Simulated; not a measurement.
Is this AlGa₅P₆ structure a true minimum?

The structure comes from a generated guess, relaxed at this level; another structure or a mixture of phases may lie lower.

Computed with DFT PBE, scalar-relativistic, plane waves, PAW. Settings: cutoff 420 eV, Γ-centred mesh 12×12×2 on the computed 12-atom cell, Gaussian smearing of 0.02 eV; no spin polarisation.

The cell below (12 atoms, space group P3m1 (No. 156)) is relaxed within its symmetry.

```
Al Ga P
1.0
     3.88293    0.00000    0.00000
    -1.94147    3.36272    0.00000
     0.00000    0.00000   19.18228
Al Ga P
1 5 6
Cartesian
  0.0000 2.2418 12.7817
  1.9415 1.1209 3.1968
  1.9415 1.1209 9.5936
  1.9415 1.1209 15.9857
  0.0000 2.2418 19.1815
  0.0000 2.2418 6.3943
  1.9415 1.1209 5.5898
  1.9415 1.1209 11.9876
  1.9415 1.1209 18.3776
  0.0000 2.2418 2.3923
  0.0000 2.2418 8.7874
  0.0000 2.2418 15.1737
```

For the test it was strained at random (σ = 1.5 % a component), the atoms were moved at random (σ = 0.10 Å), and all was relaxed again on a coarse 6×6×1 mesh (in the run’s order of axes) with 0.10 eV smearing, with no symmetry imposed.

Question: Is the structure stable against such a distortion?

Answer: It returns, within 1 meV/atom of the unmoved cell on that mesh and with the same symmetry when read at 0.1 Å. So it is stable against the distortions that fit this cell and that this random move excites. Modes that don't fit the cell aren't tested.

Wall-clock times with 12 atoms in the input, where recorded: PBE single point, 5.8 s; PBE cell relaxation (2 runs), 74 to 95 s each. They ran on 4 threads of Intel Xeon at 2.5 GHz (Skylake/Cascade Lake). Launch command: `dft run input.yaml --threads 4 --pin off --max-ram 8192MiB --backend cpu --events-out ev --progress --plain --runs-dir out`. This isn't a like-for-like benchmark. The hosts were shared, and the program was a development build.
